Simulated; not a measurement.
**What hybrid functionals make of LaSb**

```cif
data_structure
_symmetry_space_group_name_H-M 'Fm-3m'
_symmetry_Int_Tables_number 225
_cell_length_a 6.4900
_cell_length_b 6.4900
_cell_length_c 6.4900
_cell_angle_alpha 90.000
_cell_angle_beta 90.000
_cell_angle_gamma 90.000
_cell_volume 273.36
loop_
_atom_site_label
_atom_site_type_symbol
_atom_site_symmetry_multiplicity
_atom_site_Wyckoff_symbol
_atom_site_fract_x
_atom_site_fract_y
_atom_site_fract_z
_atom_site_occupancy
La1 La 4 b 0.50000 0.00000 0.00000 1
Sb1 Sb 4 a 0.00000 0.00000 0.00000 1
```

All runs: unnamed code, plane waves and PAW, scalar-relativistic (no spin–orbit coupling), 6×6×6 k-mesh, Gaussian smearing of 0.05 eV, no spin polarisation. Semilocal reference PBE: gap zero (metallic on this mesh), pressure 1.6 GPa. The hybrids carry no U.

Task: Order these functionals by the gap that they give, smallest first.
A. Hartree-Fock
B. LC-wPBE
C. r2SCAN50

Result: C (1.10 eV), B (3.02 eV), A (3.54 eV).

Task: What are the full results?

Result: 
```csv
functional,gap,pressure (GPa),cutoff (eV),core-seconds
PBE0,zero (metallic on this mesh),1.2,420,89
HSE06,zero (metallic on this mesh),1.2,420,89
r2SCAN50,1.10 eV,1.7,500,280
LC-wPBE,3.02 eV,1.1,420,160
Hartree-Fock,3.54 eV,9.5,420,110
```

The reference has no gap; r2SCAN50, LC-wPBE, Hartree-Fock open one, while PBE0, HSE06 leave the cell metallic on this mesh. On shared hosts the hybrid runs at the reference's cutoff took roughly 35 to 65 times the core time of the semilocal one on the same mesh, with some more bands. Of 6 runs of this kind 1 is left out: 1 didn't converge.

Caveats: at least one run has a pressure over 8 GPa or diagonal stresses over 5 GPa apart; core times come from shared hosts and scatter; filled bands differ between k-points; functionals with much or all of the long-range exchange (Hartree–Fock, LC-wPBE, CAM-B3LYP) overshoot the gaps of most solids, bar the widest; gaps are read on a coarse mesh; stress loosely converged; the cell was built on a prototype listed for this compound, which may not be its ambient form.

Hardware for the timed runs behind this: 4 threads of Arm Neoverse V1. The machines were shared, and the program was a development build.
